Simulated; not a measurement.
# GePd (Pm-3m): a series of runs

Aim: see how the results for GePd move with the level of theory and the settings. Levels: LDA, PBE, PBEsol, RPBE, revPBE. Tasks: band structure.

Program: an electronic-structure code. These are calculated values, not measurements. Logs are shortened: lines on timing, memory, paths and dates and some standing lists are left out, and cuts for length are marked.

## (1) The crystal as given

The structure is cubic, space group Pm-3m (No. 221). The conventional cell has a = 3.172 Å, b = 3.172 Å, c = 3.172 Å, α = 90.00°, β = 90.00°, γ = 90.00°. Ge (site symmetry m-3m) has 8 Pd at 2.75 Å as nearest neighbours. Pd (site symmetry m-3m) is surrounded by 8 Ge at 2.75 Å.

The cell was built by a generator and needn't be a form met in nature.

## (2) Band structure, LDA

Input file input.yaml:

```yaml
crystal:
  lattice:
    - [3.17167, 0.0, 0.0]
    - [0.0, 3.17167, 0.0]
    - [0.0, 0.0, 3.17167]
  atoms:
    - { symbol: Ge, position: [0.0, 0.0, 0.0] }
    - { symbol: Pd, position: [0.5, 0.5, 0.5] }
hamiltonian:
  xc: lda
  pseudopotentials: { kind: paw }
kpoints:
  mp_grid: { grid: [5, 5, 5] }
  band_path:
    path:
      - [[0.0, 0.0, 0.0], [0.0, 0.5, 0.0], [0.5, 0.5, 0.0], [0.0, 0.0, 0.0], [0.5, 0.5, 0.5], [0.0, 0.5, 0.0]]
      - [[0.5, 0.5, 0.0], [0.5, 0.5, 0.5]]
    npoints: 14
scf:
  occupations: { method: fermi_dirac, width: 0.05 }
  n_extra_bands: 6
output:
  forces: true
  stress: true
  eigenvalues: true
  fatbands: true
  write_density: true
  write_potential: true
  elf: true
  volumetric_format: npy
```

Potentials or basis: built-in PAW.

Started as:

```console
> dft run input.yaml --threads 2 --pin off --max-ram 5632MiB --backend cpu --events-out ev --progress --plain --runs-dir out
```

The program printed:

```text
Warning: RAYON_NUM_THREADS=2 ignored (pool sized by the plan → 2); use --threads N
scf.n_extra_bands = 6 over 16 filled bands (N_el = 32.0): the run solves 22 bands
Engine: dft, aarch64-unknown-linux-gnu
Pseudopotentials: kind: paw
Pseudopotential: Ge, paw, valence charge 14, recommended cutoff 420 eV (normal), Ge.paw
Pseudopotential: Pd, paw, valence charge 18, recommended cutoff 420 eV (normal), Pd.paw
Functional definition: SPW92
  exchange = slater_x
  correlation = pw_c
Crystal: 2 atoms, lattice volume = 31.905 Å³
Basis set: ecut = 420 eV, 619 PW (Γ)
Bands: 22, of which v1, the nominal top of the filled ones, is band 16 counted from 1 (15 counted from 0)
Symmetry: 48 space group operations
Space group: Pm-3m (ITA 221), of the structure as read, at distance tolerance 3.2e-5 Å
k-points: 10 of 125
Non-local potential: Ge, projectors of the file, l = 0: 2, l = 1: 2, l = 2: 3, l = 3: 1
Non-local potential: Pd, projectors of the file, l = 0: 2, l = 1: 2, l = 2: 2, l = 3: 1
PAW form: soft (Blöchl's): semilocal exchange-correlation on the pseudo side does not see the compensation charge
PAW frozen core: Ge, regenerated for the run's functional, and the local potential with it (the file was generated under x = pbe(κ = 0.804, μ = 0.2195149727645171), c = pbe(β = 0.06672455060314922))
PAW frozen core: Pd, regenerated for the run's functional, and the local potential with it (the file was generated under x = pbe(κ = 0.804, μ = 0.2195149727645171), c = pbe(β = 0.06672455060314922))
PAW one-centre angular grid: Ge, 590 points (default); XC on 64 Gauss nodes
PAW one-centre angular grid: Pd, 590 points (default); XC on 64 Gauss nodes
Initial density: superposition of atomic densities (neutral atoms: chi_scale 0, normalization atom), corrected by the library's trained network
Initial wavefunctions: pseudopotential atomic-orbital guess
Functional: x = slater, c = lda
SCF iter   1: F=—  HF=-11060.845190 eV  |F-HF|=—  |Δ(HF+E_count)|=         —  Δρ=1.22e-2  dr2=5.30e-2  ethr=1.77e-3  ⟨swp⟩=5.6  Hψ=969  notcnv=0  defer=1
preconditioner: auto → none  [insulator: Δε(μ)=0.312 eV  Ē_g=20.036 eV  σ=0.050 eV  W_gap=0.79  n_scr=6 (ndim 8)  ℏωp=32.2 eV  f_vac=0.000  D(μ)=0.90/eV (n_scr^D=6)  ε∞_Penn≈3.6]
SCF iter   2: F=—  HF=-11060.835935 eV  |F-HF|=—  |Δ(HF+E_count)|=   9.25e-3  Δρ=3.14e-3  dr2=3.40e-3  ethr=1.66e-4  ⟨swp⟩=2.4  Hψ=374  notcnv=0  defer=12
SCF iter   3: F=—  HF=-11060.835170 eV  |F-HF|=—  |Δ(HF+E_count)|=   7.65e-4  Δρ=9.69e-4  dr2=2.56e-4  ethr=1.06e-5  ⟨swp⟩=1.6  Hψ=264  notcnv=0  defer=12
SCF iter   4: F=—  HF=-11060.835083 eV  |F-HF|=—  |Δ(HF+E_count)|=   8.68e-5  Δρ=2.12e-4  dr2=1.17e-5  ethr=8.01e-7  ⟨swp⟩=2.0  Hψ=263  notcnv=0  defer=12
SCF iter   5: F=—  HF=-11060.835075 eV  |F-HF|=—  |Δ(HF+E_count)|=   7.98e-6  Δρ=5.42e-5  dr2=1.60e-7  ethr=3.67e-8  ⟨swp⟩=2.0  Hψ=306  notcnv=0  defer=12
SCF iter   6: F=-11060.835075 eV  HF=-11060.835075 eV  |F-HF|=1.86e-8  |Δ(HF+E_count)|=   7.67e-8  Δρ=7.89e-6  dr2=7.62e-9  ethr=3.13e-10  ⟨swp⟩=10.4  Hψ=1374  notcnv=0
SCF 1 converged in 6 iterations: F = -11060.835075 eV  dr2 = 7.62e-9
NSCF: frozen V_eff on 86 k-points
SCF converged after 6 iterations
Free energy (F): -11060.835075 eV
Harris-Foulkes:  -11060.835075 eV  (|F-HF|=1.86e-8)
Internal energy: -11060.826958 eV  (E = F + TS)
E sigma→0 (E₀):  -11060.831016 eV
Entropy (-TS):   -0.008117 eV (-4.059 meV/atom)
Fermi energy:    15.656151 eV
--- Per-component energies (eV) ---
  E_band       = -267.535396
  E_kinetic    = 625.279717
  E_local      = -3905.591578  (includes V_loc(G=0)·N_el)
  E_nonlocal   = 643.349746
  E_hartree    = 1646.428533
  E_xc         = -242.927110
  E_vxc        = -276.523390  (∫ρ·V_xc dr)
  E_paw        = -5563.252840  (= ΣΔE_a)
  E_vpaw       = -646.911800  (= ΣTr[D̂ρ^β])
  E_aug_tail   = 0.000494  (compensation charges beyond the density's cutoff)
  E_ewald      = -4266.702979
  E_core_change = 2.589060  (= ΣΔE_core)
  E_smearing   = -0.008117  (= −TS)
  E_closure    = -0.000000  (closes the sum)
  Σ components = -11060.835075   (vs F -11060.835075, Δ=0.00e0)
--- Forces (eV/Å), atoms counted from 1 ---
  atom   1  Ge    -0.00000000     0.00000000     0.00000000
  atom   2  Pd     0.00000000    -0.00000000     0.00000000
  max |Σ_I F_I| component: 7.42e-29 eV/Å
--- Stress (GPa, compression-positive) ---
      -11.428498       0.000000       0.000000
       -0.000000     -11.428498       0.000000
        0.000000       0.000000     -11.428498
  P = ⅓ Tr σ = -11.4285 GPa (-114.285 kbar)
--- Band table (eV; the first three rows and the last of 10) ---
  k-point 0: bands = ["-68.6176", "-34.4029", "-34.4029", "-34.4029", "-9.0176", "-9.0176", "-8.9665", "-8.9665", "-8.9665", "3.7967", "11.6396", "11.6396", "13.5331", "13.5331", "13.5331", "18.1077", "18.1077", "18.1077", "21.9611", "25.3638", "25.3638", "33.9717"]
  k-point 1: bands = ["-68.6167", "-34.4191", "-34.4016", "-34.4016", "-9.0161", "-8.9989", "-8.9713", "-8.9713", "-8.9655", "4.3820", "11.4867", "11.7472", "13.0290", "13.0290", "13.5570", "15.6114", "19.2264", "19.2264", "23.2760", "24.9061", "28.2343", "30.6023"]
  k-point 2: bands = ["-68.6154", "-34.4452", "-34.3995", "-34.3995", "-9.0138", "-8.9792", "-8.9792", "-8.9685", "-8.9640", "5.9050", "9.6635", "11.9316", "12.4239", "12.4239", "13.5962", "14.7108", "21.5023", "21.5023", "24.0783", "24.1577", "26.6652", "26.6652"]
  k-point 9: bands = ["-68.6110", "-34.4371", "-34.4369", "-34.4369", "-8.9974", "-8.9953", "-8.9953", "-8.9399", "-8.9399", "8.5429", "10.4884", "10.4884", "12.7897", "13.9201", "13.9201", "15.5540", "17.8685", "17.8685", "21.0188", "21.1421", "21.1421", "25.4168"]
```

It took 1.6 s on 2 threads of Arm Neoverse V1, shared host; peak memory 0.27 GiB.

What came out:

```
Free energy            : -11060.8351 eV
Pressure               : -11.4 GPa
Band gap on the k mesh : none (metal or under the smearing width)
```

Levels at the corners of the path, in eV from the Fermi level:
```csv
point,band 12,band 13,band 14,band 15,band 16,band 17,band 18,band 19,band 20,band 21
Γ,-4.02,-2.12,-2.12,-2.12,2.45,2.45,2.45,6.30,9.71,9.71
X,-3.69,-3.32,-3.32,-2.05,-0.90,6.49,6.49,8.37,8.65,10.16
M,-3.35,-3.35,-2.75,-2.75,-1.35,-0.31,2.45,5.58,12.00,12.00
Γ,-4.02,-2.12,-2.12,-2.12,2.45,2.45,2.45,6.30,9.71,9.71
R,-5.45,-5.01,-1.31,-1.31,3.28,3.28,3.28,3.45,3.45,3.45
X,-3.69,-3.32,-3.32,-2.05,-0.90,6.49,6.49,8.37,8.65,10.16
M,-3.35,-3.35,-2.75,-2.75,-1.35,-0.31,2.45,5.58,12.00,12.00
R,-5.45,-5.01,-1.31,-1.31,3.28,3.28,3.28,3.45,3.45,3.45
```

Caveat: the k mesh is coarse (spacing up to 0.40 Å⁻¹), so the values aren't converged; the PAW data sets come from PBE, with cores solved anew for the run's functional, which leaves a small shift of forces and pressure.

## (3) Band structure, PBE

Edit input.yaml of step 2 so:

```diff
@@ -9,3 +9,3 @@
 hamiltonian:
-  xc: lda
+  xc: pbe
   pseudopotentials: { kind: paw }
@@ -25,6 +25,2 @@
   eigenvalues: true
-  fatbands: true
-  write_density: true
-  write_potential: true
-  elf: true
-  volumetric_format: npy
+  fatbands: false
```

Potentials or basis: built-in PAW.

Started as:

```console
> dft run input.yaml --threads 2 --pin off --max-ram 5632MiB --backend cpu --events-out ev --progress --plain --runs-dir out
```

The program printed:

```text
Warning: RAYON_NUM_THREADS=2 ignored (pool sized by the plan → 2); use --threads N
scf.n_extra_bands = 6 over 16 filled bands (N_el = 32.0): the run solves 22 bands
Engine: dft, aarch64-unknown-linux-gnu
Pseudopotentials: kind: paw
Pseudopotential: Ge, paw, valence charge 14, recommended cutoff 420 eV (normal), Ge.paw
Pseudopotential: Pd, paw, valence charge 18, recommended cutoff 420 eV (normal), Pd.paw
Functional definition: PBE
  parameter kappa = 0.804
  parameter beta = 0.06672455060314922
  exchange = pbe_x(kappa = kappa, mu = beta*pi^2/3)
  correlation = pbe_c(beta = beta)
Crystal: 2 atoms, lattice volume = 31.905 Å³
Basis set: ecut = 420 eV, 619 PW (Γ), exchange–correlation on 48×48×48 points (8 copies of the dense FFT grid, shifted against one another)
Bands: 22, of which v1, the nominal top of the filled ones, is band 16 counted from 1 (15 counted from 0)
Symmetry: 48 space group operations
Space group: Pm-3m (ITA 221), of the structure as read, at distance tolerance 3.2e-5 Å
k-points: 10 of 125
Non-local potential: Ge, projectors of the file, l = 0: 2, l = 1: 2, l = 2: 3, l = 3: 1
Non-local potential: Pd, projectors of the file, l = 0: 2, l = 1: 2, l = 2: 2, l = 3: 1
PAW form: soft (Blöchl's): semilocal exchange-correlation on the pseudo side does not see the compensation charge
PAW one-centre angular grid: Ge, 590 points (default); XC on 64 Gauss nodes
PAW one-centre angular grid: Pd, 590 points (default); XC on 64 Gauss nodes
Initial density: superposition of atomic densities (neutral atoms: chi_scale 0, normalization atom), corrected by the library's trained network
Initial wavefunctions: pseudopotential atomic-orbital guess
Functional: x = pbe(κ = 0.804, μ = 0.2195149727645171), c = pbe(β = 0.06672455060314922)
SCF iter   1: F=—  HF=-11268.378540 eV  |F-HF|=—  |Δ(HF+E_count)|=         —  Δρ=3.05e-3  dr2=1.37e-3  ethr=1.77e-3  ⟨swp⟩=5.6  Hψ=978  notcnv=0  defer=1
preconditioner: auto → none  [insulator: Δε(μ)=0.253 eV  Ē_g=20.074 eV  σ=0.050 eV  W_gap=0.63  n_scr=6 (ndim 8)  ℏωp=32.2 eV  f_vac=0.000  D(μ)=0.77/eV (n_scr^D=6)  ε∞_Penn≈3.6]
SCF iter   2: F=—  HF=-11268.379128 eV  |F-HF|=—  |Δ(HF+E_count)|=   5.88e-4  Δρ=1.45e-3  dr2=1.97e-4  ethr=4.28e-6  ⟨swp⟩=2.3  Hψ=397  notcnv=0  defer=1
SCF iter   3: F=—  HF=-11268.379187 eV  |F-HF|=—  |Δ(HF+E_count)|=   5.93e-5  Δρ=2.77e-4  dr2=1.29e-5  ethr=6.15e-7  ⟨swp⟩=2.2  Hψ=263  notcnv=0  defer=1
SCF iter   4: F=—  HF=-11268.379144 eV  |F-HF|=—  |Δ(HF+E_count)|=   4.34e-5  Δρ=5.41e-5  dr2=7.16e-7  ethr=4.04e-8  ⟨swp⟩=2.0  Hψ=324  notcnv=0  defer=1
iter 5 did not close the SCF: its close was put off for the readings that it lacked (scf_convergence_deferred on its scf_iter line)
SCF iter   5: F=-11268.379144 eV  HF=-11268.379144 eV  |F-HF|=8.86e-9  |Δ(HF+E_count)|=   3.45e-8  Δρ=1.91e-5  dr2=6.54e-8  ethr=2.24e-9  ⟨swp⟩=2.2  Hψ=285  notcnv=0  defer=1
SCF iter   6: F=-11268.379144 eV  HF=-11268.379144 eV  |F-HF|=8.37e-11  |Δ(HF+E_count)|=   2.00e-8  Δρ=1.46e-6  dr2=1.85e-10  ethr=2.04e-10  ⟨swp⟩=4.9  Hψ=874  notcnv=0
SCF 1 converged in 6 iterations: F = -11268.379144 eV  dr2 = 1.85e-10
NSCF: frozen V_eff on 86 k-points
SCF converged after 6 iterations
Free energy (F): -11268.379144 eV
Harris-Foulkes:  -11268.379144 eV  (|F-HF|=8.37e-11)
Internal energy: -11268.372240 eV  (E = F + TS)
E sigma→0 (E₀):  -11268.375692 eV
Entropy (-TS):   -0.006904 eV (-3.452 meV/atom)
Fermi energy:    16.046873 eV
--- Per-component energies (eV) ---
  E_band       = -256.317126
  E_kinetic    = 625.297279
  E_local      = -3896.395487  (includes V_loc(G=0)·N_el)
  E_nonlocal   = 634.640610
  E_hartree    = 1648.625048
  E_xc         = -244.477027
  E_vxc        = -276.552705  (∫ρ·V_xc dr)
  E_paw        = -5769.360207  (= ΣΔE_a)
  E_vpaw       = -640.557094  (= ΣTr[D̂ρ^β])
  E_aug_tail   = 0.000524  (compensation charges beyond the density's cutoff)
  E_ewald      = -4266.702979
  E_smearing   = -0.006904  (= −TS)
  E_closure    = -0.000000  (closes the sum)
  Σ components = -11268.379144   (vs F -11268.379144, Δ=0.00e0)
--- Forces (eV/Å), atoms counted from 1 ---
  atom   1  Ge    -0.00000000     0.00000000     0.00000000
  atom   2  Pd     0.00000000    -0.00000000    -0.00000000
  max |Σ_I F_I| component: 2.29e-29 eV/Å
--- Stress (GPa, compression-positive) ---
       -1.430841       0.000000       0.000000
        0.000000      -1.430841       0.000000
        0.000000       0.000000      -1.430841
  P = ⅓ Tr σ = -1.4308 GPa (-14.308 kbar)
--- Band table (eV; the first three rows and the last of 10) ---
  k-point 0: bands = ["-68.4152", "-34.1456", "-34.1456", "-34.1456", "-8.6115", "-8.6115", "-8.5599", "-8.5599", "-8.5599", "4.1912", "11.9963", "11.9963", "13.8981", "13.8981", "13.8981", "18.5190", "18.5190", "18.5190", "22.5565", "25.5976", "25.5976", "34.2699"]
  k-point 1: bands = ["-68.4143", "-34.1616", "-34.1443", "-34.1443", "-8.6101", "-8.5928", "-8.5648", "-8.5648", "-8.5590", "4.7776", "11.8465", "12.1053", "13.3975", "13.3975", "13.9219", "16.0177", "19.6367", "19.6367", "23.7831", "25.1454", "28.5833", "31.0081"]
  k-point 2: bands = ["-68.4129", "-34.1874", "-34.1423", "-34.1423", "-8.6077", "-8.5726", "-8.5726", "-8.5624", "-8.5574", "6.3061", "10.0413", "12.2920", "12.7951", "12.7951", "13.9610", "15.0723", "21.9212", "21.9212", "24.4037", "24.5500", "27.0577", "27.0577"]
  k-point 9: bands = ["-68.4086", "-34.1794", "-34.1792", "-34.1792", "-8.5909", "-8.5888", "-8.5888", "-8.5337", "-8.5337", "8.9543", "10.8481", "10.8481", "13.2227", "14.2677", "14.2677", "15.9332", "18.2239", "18.2239", "21.4458", "21.5056", "21.5056", "25.9185"]
```

It took 1.1 s on 2 threads of Arm Neoverse V1, shared host; peak memory 0.25 GiB.

Results:

| Quantity | Value |
| --- | --- |
| Free energy | -11268.3791 eV |
| Pressure | -1.4 GPa |
| Band gap on the k mesh | none (metal or under the smearing width) |

Levels at the corners of the path, in eV from the Fermi level:
| point | band 12 | band 13 | band 14 | band 15 | band 16 | band 17 | band 18 | band 19 | band 20 | band 21 |
| --- | --- | --- | --- | --- | --- | --- | --- | --- | --- | --- |
| Γ | -4.05 | -2.15 | -2.15 | -2.15 | 2.47 | 2.47 | 2.47 | 6.51 | 9.55 | 9.55 |
| X | -3.72 | -3.34 | -3.34 | -2.08 | -0.94 | 6.53 | 6.53 | 8.23 | 8.73 | 10.15 |
| M | -3.39 | -3.39 | -2.78 | -2.78 | -1.40 | -0.29 | 2.50 | 5.64 | 12.02 | 12.02 |
| Γ | -4.05 | -2.15 | -2.15 | -2.15 | 2.47 | 2.47 | 2.47 | 6.51 | 9.55 | 9.55 |
| R | -5.48 | -4.91 | -1.36 | -1.36 | 3.27 | 3.27 | 3.27 | 3.41 | 3.41 | 3.41 |
| X | -3.72 | -3.34 | -3.34 | -2.08 | -0.94 | 6.53 | 6.53 | 8.23 | 8.73 | 10.15 |
| M | -3.39 | -3.39 | -2.78 | -2.78 | -1.40 | -0.29 | 2.50 | 5.64 | 12.02 | 12.02 |
| R | -5.48 | -4.91 | -1.36 | -1.36 | 3.27 | 3.27 | 3.27 | 3.41 | 3.41 | 3.41 |

Caveat: the k mesh is coarse (spacing up to 0.40 Å⁻¹), so the values aren't converged.

## (4) Band structure, PBEsol

Edit input.yaml of step 3 so:

```diff
@@ -9,3 +9,3 @@
 hamiltonian:
-  xc: pbe
+  xc: pbesol
   pseudopotentials: { kind: paw }
@@ -26 +26,5 @@
   fatbands: false
+  write_density: true
+  write_potential: true
+  elf: true
+  volumetric_format: npy
```

Started as:

```console
> dft run input.yaml --threads 2 --pin off --max-ram 5632MiB --backend cpu --events-out ev --progress --plain --runs-dir out
```

Wall time 1.2 s (2 threads of Arm Neoverse V1, shared host); peak memory 0.27 GiB.

Results (log left out):

```yaml
Free_energy: -11160.7615 eV
Pressure: -7.9 GPa
Band_gap_on_the_k_mesh: none (metal or under the smearing width)
```

Levels at the corners of the path, in eV from the Fermi level:
```
point  band 13  band 14  band 15  band 16  band 17  band 18  band 19  band 20
    Γ    -2.13    -2.13    -2.13     2.47     2.47     2.47     6.47     9.57
    X    -3.33    -3.33    -2.06    -0.91     6.55     6.55     8.23     8.69
    M    -3.40    -2.76    -2.76    -1.37    -0.27     2.47     5.65    11.98
    Γ    -2.13    -2.13    -2.13     2.47     2.47     2.47     6.47     9.57
    R    -4.90    -1.32    -1.32     3.23     3.23     3.23     3.44     3.44
    X    -3.33    -3.33    -2.06    -0.91     6.55     6.55     8.23     8.69
    M    -3.40    -2.76    -2.76    -1.37    -0.27     2.47     5.65    11.98
    R    -4.90    -1.32    -1.32     3.23     3.23     3.23     3.44     3.44
```

Caveat: the k mesh is coarse (spacing up to 0.40 Å⁻¹), so the values aren't converged; the PAW data sets come from PBE, with cores solved anew for the run's functional, which leaves a small shift of forces and pressure.

## (5) Band structure, RPBE

Edit input.yaml of step 4 so:

```diff
@@ -9,3 +9,3 @@
 hamiltonian:
-  xc: pbesol
+  xc: rpbe
   pseudopotentials: { kind: paw }
@@ -26,5 +26 @@
   fatbands: false
-  write_density: true
-  write_potential: true
-  elf: true
-  volumetric_format: npy
```

Started as:

```console
> dft run input.yaml --threads 2 --pin off --max-ram 5632MiB --backend cpu --events-out ev --progress --plain --runs-dir out
```

It took 1.1 s on 2 threads of Arm Neoverse V1, shared host; peak memory 0.27 GiB.

The run converged. Its results:

```yaml
Free_energy: -11281.7892 eV
Pressure: 1.7 GPa
Band_gap_on_the_k_mesh: none (metal or under the smearing width)
```

Levels at the corners of the path, in eV from the Fermi level:
| point | band 12 | band 13 | band 14 | band 15 | band 16 | band 17 | band 18 | band 19 | band 20 | band 21 |
| --- | --- | --- | --- | --- | --- | --- | --- | --- | --- | --- |
| Γ | -4.07 | -2.17 | -2.17 | -2.17 | 2.48 | 2.48 | 2.48 | 6.60 | 9.49 | 9.49 |
| X | -3.74 | -3.35 | -3.35 | -2.10 | -0.95 | 6.55 | 6.55 | 8.17 | 8.76 | 10.14 |
| M | -3.40 | -3.40 | -2.80 | -2.80 | -1.42 | -0.29 | 2.50 | 5.67 | 12.03 | 12.03 |
| Γ | -4.07 | -2.17 | -2.17 | -2.17 | 2.48 | 2.48 | 2.48 | 6.60 | 9.49 | 9.49 |
| R | -5.49 | -4.86 | -1.38 | -1.38 | 3.26 | 3.26 | 3.26 | 3.39 | 3.39 | 3.39 |
| X | -3.74 | -3.35 | -3.35 | -2.10 | -0.95 | 6.55 | 6.55 | 8.17 | 8.76 | 10.14 |
| M | -3.40 | -3.40 | -2.80 | -2.80 | -1.42 | -0.29 | 2.50 | 5.67 | 12.03 | 12.03 |
| R | -5.49 | -4.86 | -1.38 | -1.38 | 3.26 | 3.26 | 3.26 | 3.39 | 3.39 | 3.39 |

Caveat: the k mesh is coarse (spacing up to 0.40 Å⁻¹), so the values aren't converged; the PAW data sets come from PBE, with cores solved anew for the run's functional, which leaves a small shift of forces and pressure.

## (6) Band structure, revPBE

Edit input.yaml of step 5 so:

```diff
@@ -9,3 +9,3 @@
 hamiltonian:
-  xc: rpbe
+  xc: revpbe
   pseudopotentials: { kind: paw }
@@ -25,2 +25,2 @@
   eigenvalues: true
-  fatbands: false
+  fatbands: true
```

Potentials or basis: built-in PAW.

Started as:

```console
> dft run input.yaml --threads 2 --pin off --max-ram 5632MiB --backend cpu --events-out ev --progress --plain --runs-dir out
```

It took 1.6 s on 2 threads of Arm Neoverse V1, shared host; peak memory 0.27 GiB.

The run converged. Its results:

```yaml
Free_energy: -11277.9293 eV
Pressure: 0.8 GPa
Band_gap_on_the_k_mesh: none (metal or under the smearing width)
```

Levels at the corners of the path, in eV from the Fermi level:
| point | band 13 | band 14 | band 15 | band 16 | band 17 | band 18 | band 19 | band 20 |
| --- | --- | --- | --- | --- | --- | --- | --- | --- |
| Γ | -2.16 | -2.16 | -2.16 | 2.48 | 2.48 | 2.48 | 6.57 | 9.50 |
| X | -3.35 | -3.35 | -2.09 | -0.95 | 6.54 | 6.54 | 8.19 | 8.75 |
| M | -3.40 | -2.79 | -2.79 | -1.42 | -0.29 | 2.50 | 5.66 | 12.02 |
| Γ | -2.16 | -2.16 | -2.16 | 2.48 | 2.48 | 2.48 | 6.57 | 9.50 |
| R | -4.88 | -1.37 | -1.37 | 3.26 | 3.26 | 3.26 | 3.39 | 3.39 |
| X | -3.35 | -3.35 | -2.09 | -0.95 | 6.54 | 6.54 | 8.19 | 8.75 |
| M | -3.40 | -2.79 | -2.79 | -1.42 | -0.29 | 2.50 | 5.66 | 12.02 |
| R | -4.88 | -1.37 | -1.37 | 3.26 | 3.26 | 3.26 | 3.39 | 3.39 |

Caveat: the k mesh is coarse (spacing up to 0.40 Å⁻¹), so the values aren't converged; the PAW data sets come from PBE, with cores solved anew for the run's functional, which leaves a small shift of forces and pressure.

## (7) Summary

| level | gap on the mesh (eV) | pressure (GPa) |
| --- | --- | --- |
| LDA | none | -11.4 |
| PBE | none | -1.4 |
| PBEsol | none | -7.9 |
| RPBE | none | 1.7 |
| revPBE | none | 0.8 |

Alike in all rows: task band structure; potentials or basis built-in PAW; no spin polarisation; cell as given; k mesh 5 × 5 × 5; cutoff (eV) 420; smearing fermi-dirac 0.05 eV; the mesh is coarse, so values aren't converged.

Caveats: all runs use coarse meshes; the PAW data sets come from PBE, with cores solved anew for the run's functional, which leaves a small shift of forces and pressure (some runs).

Absolute energies hang on the potentials; compare differences alone.
